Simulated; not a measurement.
Method: DFT PBE, scalar-relativistic, plane waves, PAW. Settings: cutoff 420 eV, Γ-centred meshes spaced at most about 0.3 Å⁻¹, and about 0.25 Å⁻¹ or finer for metals (2π included), Gaussian smearing. No spin polarisation.

All energies are static (0 K, no zero-point motion).

Two relaxed structures of CdTe5:

A.

```xyz
6
Lattice="3.6554 2.1105 4.1521 -3.6554 2.1105 4.1521 0.0000 -4.2209 4.1521" Properties=species:S:1:pos:R:3 pbc="T T T"
Cd    0.0000    0.0000    6.2282
Te   -2.3145   -0.2121    4.1521
Te    0.0000    0.0000   10.2986
Te    0.9736    2.1105    4.1521
Te    1.3409   -1.8984    4.1521
Te    0.0000    0.0000    2.1577
```

B.

```xyz
6
Lattice="6.9749 0.0000 0.0000 -3.4875 6.0405 0.0000 0.0000 0.0000 4.9108" Properties=species:S:1:pos:R:3 pbc="T T T"
Cd    0.0000    0.0000    0.0000
Te   -1.7437    3.0202    2.4554
Te    1.7437    3.0202    2.4554
Te    0.0000    4.0270    0.0000
Te    3.4875    0.0000    2.4554
Te    3.4875    2.0135    0.0000
```

Question: Which would you expect to be lower, and how large is the difference?

Answer: A is lower, by 258 meV/atom. A has space group R32 (No. 155), 32.0 Å³/atom and no gap on its mesh; B has the CaCu5 type, space group P6/mmm (No. 191), 34.5 Å³/atom and no gap. Counting Te atoms around Cd (those within 1.25 times the shortest such distance or 1.15 times the sum of covalent radii, 1.27 where that leaves under three; the shortest distance is added where it exceeds 1.18 times the sum of covalent radii), A has Cd 6 and B has Cd 18 from 4.0 Å. The denser one is the lower, and pressure would at first widen the difference. Even the lower one lies +0.07 eV/atom against the reference forms of the elements (uncorrected), so neither is stable at this level. In A, Cd has 6 Te at 3.12 Å; Te on a site of symmetry 2 has 2 Te at 3.06 Å, 2 Cd at 3.12 Å and 2 Te at 3.44 Å; Te on a site of symmetry 3 has 3 Te at 3.06 Å and 3 Te at 3.44 Å. In B, Cd has 18 Te at 4.03–4.27 Å (long against covalent radii, as for large ions); Te on a site of symmetry mmm is surrounded by 4 Te at 3.18 Å, 4 Te at 3.49 Å and 4 Cd at 4.27 Å; Te on a site of symmetry -6m2 has 6 Te at 3.18 Å, 3 Te at 4.03 Å and 3 Cd at 4.03 Å. Both come from invented guesses.

Spin–orbit coupling, which can matter for Te, is left out. Cells relaxed within their symmetry can be saddle points.
